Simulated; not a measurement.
Level of theory: DFT PBE, scalar-relativistic, plane waves, PAW. Settings: cutoff 420 eV, Γ-centred meshes spaced at most about 0.3 Å⁻¹, and about 0.25 Å⁻¹ or finer for metals (2π included), Gaussian smearing. No spin polarisation.

These are static total energies at zero pressure.

Two forms of Sn₂F were relaxed alike.

1.

```
CELL_PARAMETERS angstrom
3.27463 0.00000 0.00000
-1.63731 2.83591 0.00000
0.00000 0.00000 14.06969
ATOMIC_POSITIONS crystal
Sn 0.66667 0.33333 0.89278
Sn 0.33333 0.66667 0.39278
Sn 0.66667 0.33333 0.60722
Sn 0.33333 0.66667 0.10722
F 0.00000 0.00000 0.75000
F 0.00000 0.00000 0.25000
```

2.

```
CELL_PARAMETERS angstrom
4.73741 0.00000 0.00000
-2.36871 4.10272 0.00000
0.00000 0.00000 3.29606
ATOMIC_POSITIONS crystal
Sn 0.33333 0.66667 0.23286
Sn 0.66667 0.33333 0.76714
F 0.00000 0.00000 0.00000
```

Problem. Which is lower in energy, and by how much?

Solution. Cell 1 is lower, by 12 meV/atom. Cell 1 has space group P6_3/mmc (No. 194), 21.8 Å³/atom and no gap on its mesh; cell 2 has space group P-3m1 (No. 164), 21.4 Å³/atom and no gap. In cell 1, around Sn lie 3 F at 2.76 Å, 6 Sn at 3.27 Å and 3 Sn at 3.56 Å; F has 6 Sn at 2.76 Å and 6 F at 3.27 Å (long against covalent radii, as for large ions). In cell 2, Sn is surrounded by 3 F at 2.84 Å, 8 Sn at 3.14–3.30 Å and 3 F at 3.72 Å; F has 6 Sn at 2.84 Å, 2 F at 3.30 Å and 6 Sn at 3.72 Å (long against covalent radii, as for large ions). Both come from invented guesses. The lowest form computed isn't among them: it has space group Immm (No. 71), 23.5 Å³/atom and lies 127 meV/atom below the best shown.

For metals, differences of a few meV/atom aren't resolved. Weakly bound directions are ill-defined at this level, which has no dispersion term (P6_3/mmc), and this can change margins and order among such cells. In P-3m1 an odd number of electrons in the primitive cell allows no gap without spin; a larger cell or a magnetic state could open one. Cells relaxed within their symmetry can be saddle points. Some types were kept out of the candidates beforehand, so the set may lack a known form.
